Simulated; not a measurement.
Molecular dynamics on a 2×2×2 supercell (16 atoms) of TlCl (rocksalt), relaxed with r2SCAN. Forces come from PBEsol: a Nosé-Hoover thermostat at fixed volume, 600 K, steps of 1.5 fs. Computed, non-magnetic; the trajectory is short and the cell small, so nothing here is a converged average. The structure comes from a prototype and may be hypothetical.

```yaml
crystal:
  lattice:
    - [0.0, 6.4327120264, 6.4327120264]
    - [6.4327120264, 0.0, 6.4327120264]
    - [6.4327120264, 6.4327120264, 0.0]
  atoms:
    - { symbol: Tl, position: [0.0, 0.0, 0.0] }
    - { symbol: Cl, position: [0.25, 0.25, 0.25] }
    - { symbol: Tl, position: [0.0, 0.0, 0.5] }
    - { symbol: Cl, position: [0.25, 0.25, 0.75] }
    - { symbol: Tl, position: [0.0, 0.5, 0.0] }
    - { symbol: Cl, position: [0.25, 0.75, 0.25] }
    - { symbol: Tl, position: [0.0, 0.5, 0.5] }
    - { symbol: Cl, position: [0.25, 0.75, 0.75] }
    - { symbol: Tl, position: [0.5, 0.0, 0.0] }
    - { symbol: Cl, position: [0.75, 0.25, 0.25] }
    - { symbol: Tl, position: [0.5, 0.0, 0.5] }
    - { symbol: Cl, position: [0.75, 0.25, 0.75] }
    - { symbol: Tl, position: [0.5, 0.5, 0.0] }
    - { symbol: Cl, position: [0.75, 0.75, 0.25] }
    - { symbol: Tl, position: [0.5, 0.5, 0.5] }
    - { symbol: Cl, position: [0.75, 0.75, 0.75] }
kpoints:
  mp_grid: { grid: [2, 2, 2] }
hamiltonian:
  xc: pbesol
scf:
  occupations: { method: fermi_dirac, width: 0.052 }
md:
  ensemble: nvt_nose_hoover
  temperature: 600
  timestep: 1.5
  n_steps: 40
  initial_velocities: maxwell_boltzmann
  seed: 2895
```

Run as `dft run input.yaml --threads 4 --pin off --max-ram 3686MiB --backend cpu --events-out ev --progress --plain --runs-dir out`. It took 2.5 min on 4 threads of Arm Neoverse V1, with other jobs on the host, load about 0.6 per core; peak host memory 1.7 GiB.

| step | t (fs) | T (K) | free energy F from step 0 (meV/atom) | kinetic energy (meV/atom) | largest force (eV/Å) |
| --- | --- | --- | --- | --- | --- |
| 0 | 0 | 600 | 0.0 | 72.7 | 0.00 |
| 1 | 1.5 | 600 | 0.0 | 72.7 | 0.02 |
| 2 | 3 | 599 | 0.1 | 72.6 | 0.04 |
| 3 | 4.5 | 598 | 0.3 | 72.4 | 0.06 |
| 4 | 6 | 596 | 0.5 | 72.2 | 0.08 |
| 5 | 7.5 | 593 | 0.8 | 71.9 | 0.10 |
| 6 | 9 | 590 | 1.2 | 71.5 | 0.12 |
| 7 | 10.5 | 587 | 1.6 | 71.1 | 0.15 |
| 8 | 12 | 583 | 2.1 | 70.7 | 0.17 |
| 9 | 13.5 | 579 | 2.6 | 70.1 | 0.19 |
| 10 | 15 | 574 | 3.2 | 69.6 | 0.21 |
| 11 | 16.5 | 569 | 3.8 | 68.9 | 0.23 |
| 12 | 18 | 563 | 4.5 | 68.3 | 0.25 |
| 13 | 19.5 | 557 | 5.2 | 67.5 | 0.27 |
| 14 | 21 | 551 | 6.0 | 66.8 | 0.29 |
| 15 | 22.5 | 544 | 6.8 | 66.0 | 0.30 |
| 16 | 24 | 538 | 7.6 | 65.1 | 0.32 |
| 17 | 25.5 | 530 | 8.5 | 64.3 | 0.34 |
| 18 | 27 | 523 | 9.4 | 63.4 | 0.36 |
| 19 | 28.5 | 515 | 10.4 | 62.5 | 0.38 |
| 20 | 30 | 508 | 11.3 | 61.5 | 0.40 |
| 21 | 31.5 | 500 | 12.3 | 60.6 | 0.42 |
| 22 | 33 | 492 | 13.3 | 59.6 | 0.43 |
| 23 | 34.5 | 484 | 14.3 | 58.7 | 0.45 |
| 24 | 36 | 476 | 15.3 | 57.7 | 0.47 |
| 25 | 37.5 | 468 | 16.4 | 56.7 | 0.48 |
| 26 | 39 | 460 | 17.4 | 55.8 | 0.50 |
| 27 | 40.5 | 452 | 18.4 | 54.8 | 0.51 |
| 28 | 42 | 445 | 19.4 | 53.9 | 0.53 |
| 29 | 43.5 | 437 | 20.4 | 53.0 | 0.54 |
| 30 | 45 | 430 | 21.4 | 52.1 | 0.56 |
| 31 | 46.5 | 422 | 22.3 | 51.2 | 0.57 |
| 32 | 48 | 416 | 23.2 | 50.4 | 0.58 |
| 33 | 49.5 | 409 | 24.1 | 49.5 | 0.59 |
| 34 | 51 | 402 | 25.0 | 48.8 | 0.60 |
| 35 | 52.5 | 396 | 25.9 | 48.0 | 0.61 |
| 36 | 54 | 391 | 26.7 | 47.3 | 0.62 |
| 37 | 55.5 | 385 | 27.5 | 46.7 | 0.63 |
| 38 | 57 | 380 | 28.2 | 46.1 | 0.63 |
| 39 | 58.5 | 376 | 28.9 | 45.5 | 0.64 |
| 40 | 60 | 371 | 29.5 | 45.0 | 0.64 |

The temperature goes from 600 K to 371 K in 60 fs. The thermostat hasn't had time to restore it. The atoms start on their lattice sites with kinetic energy alone, so much of it first passes into potential energy. By the last step the atoms have moved 0.22 Å in the root mean square, the drift of the whole cell taken out, 0.38 Å at most.

Positions (Å) and forces (eV/Å) at step 40:
```
Tl   0.254   0.077  -0.124    -0.319   0.054   0.178
Cl   3.369   3.576   3.247    -0.162  -0.592  -0.184
Tl   3.278   3.221   0.044    -0.130   0.193   0.014
Cl   6.210   6.535   2.966     0.248   0.053   0.170
Tl   3.093  -0.039   3.067    -0.004  -0.031   0.244
Cl   6.365   3.330   6.201     0.038   0.009   0.367
Tl   6.474   3.086   3.196    -0.062   0.177   0.116
Cl   9.475   6.470   6.326     0.055  -0.170  -0.057
Tl   0.100   3.220   3.325    -0.068  -0.053  -0.075
Cl   3.267   6.305   6.411     0.008   0.157   0.090
Tl   3.103   6.416   3.271     0.145   0.187  -0.165
Cl   6.284   9.767   6.625     0.054  -0.002  -0.407
Tl   3.144   3.172   6.588     0.106  -0.134  -0.366
Cl   6.376   6.428   9.708    -0.249  -0.139  -0.242
Tl   6.365   6.495   6.454     0.146  -0.122  -0.085
Cl   9.660   9.526   9.455     0.192   0.415   0.402
```
